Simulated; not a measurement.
**Equation of state of palladium, dhcp**

All numbers below come from DFT, revPBE, plane waves (420 eV) with PAW, scalar-relativistic. (PAW data from PBE, frozen cores regenerated.)

The cell is scaled uniformly from the relaxed one, with fractional coordinates and shape fixed. Energies are extrapolated to zero smearing, pressures are those at the given smearing. Magnetic state: spin not included.

| V (Å³/atom) | E − E₀ (meV/atom) | P (GPa) |
| --- | --- | --- |
| 13.822 | 136.1 | 27.44 |
| 14.450 | 53.7 | 15.81 |
| 15.078 | 11.4 | 6.85 |
| 15.707 | 0.0 | -0.05 |
| 16.335 | 12.3 | -5.34 |
| 16.963 | 42.7 | -9.38 |
| 17.591 | 86.9 | -12.43 |

Q: Fit a third-order Birch-Murnaghan equation.

A: V₀ = 15.67 Å³/atom, B₀ = 152 GPa, B₀′ = 5.6.

Run times: 7 timed runs behind this (revPBE equation of state; inputs of 4 atoms) took 3.4 to 6.4 s of wall time each (median 4 s), on 2 threads (processor not recorded). The program was a development build.
